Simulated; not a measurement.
Method: DFT PBE, scalar-relativistic, plane waves, PAW. Settings: cutoff 420 eV, Γ-centred meshes spaced at most about 0.3 Å⁻¹, and about 0.25 Å⁻¹ or finer for metals (2π included), Gaussian smearing. No spin polarisation.

Each guess is relaxed in cell and atoms at zero pressure, on a coarse mesh first where it starts far from rest and then on a converged one. The steps can't lower the symmetry of the start, but it can rise. Energies are static (0 K, no zero-point motion).

Two unrelaxed guesses for In₂GeS₂:

A.

```
In Ge S
1.0
    -2.21439    2.21439    5.93197
     2.21439   -2.21439    5.93197
     2.21439    2.21439   -5.93197
In Ge S
2 1 2
Direct
  0.61216 0.61216 0.00000
  0.38784 0.38784 0.00000
  0.00000 0.00000 0.00000
  0.75000 0.25000 0.50000
  0.25000 0.75000 0.50000
```

B.

```
In Ge S
1.0
    -2.73002    2.73002    4.81727
     2.73002   -2.73002    4.81727
     2.73002    2.73002   -4.81727
In Ge S
2 1 2
Direct
  0.79976 0.79976 0.00000
  0.20024 0.20024 0.00000
  0.50000 0.50000 0.00000
  0.75000 0.25000 0.50000
  0.25000 0.75000 0.50000
```

Question: Where do they end, and which end is lower?

Answer: Both fall into one structure. A: I4/mmm at 23.3 Å³/atom → I4/mmm at 24.1 Å³/atom; B: I4/mmm at 28.7 Å³/atom → I4/mmm at 24.1 Å³/atom. Conventional cell: a = 5.301 Å, c = 8.563 Å. Around In lie 4 S at 2.75 Å, 1 In at 2.81 Å and 1 Ge at 2.88 Å; Ge has 2 In at 2.88 Å; S is surrounded by 4 In at 2.75 Å.

```cif
data_structure
_symmetry_space_group_name_H-M 'P 1'
_symmetry_Int_Tables_number 1
_cell_length_a 5.6905
_cell_length_b 5.6905
_cell_length_c 5.6905
_cell_angle_alpha 124.476
_cell_angle_beta 124.476
_cell_angle_gamma 82.407
_cell_volume 120.32
loop_
_atom_site_label
_atom_site_type_symbol
_atom_site_fract_x
_atom_site_fract_y
_atom_site_fract_z
_atom_site_occupancy
In1 In 0.66406 0.66406 0.00000 1
In2 In 0.33594 0.33594 0.00000 1
Ge1 Ge 0.00000 0.00000 0.00000 1
S1 S 0.75000 0.25000 0.50000 1
S2 S 0.25000 0.75000 0.50000 1
```

Ends held by symmetry can be saddle points. This end isn't the lowest form computed: that has space group P-3m1 (No. 164) and lies 0.31 eV/atom below it. Even the lowest of the cells shown lies +0.06 eV/atom against the elements. Some types were kept out of the candidates beforehand, so the set may lack a known form.
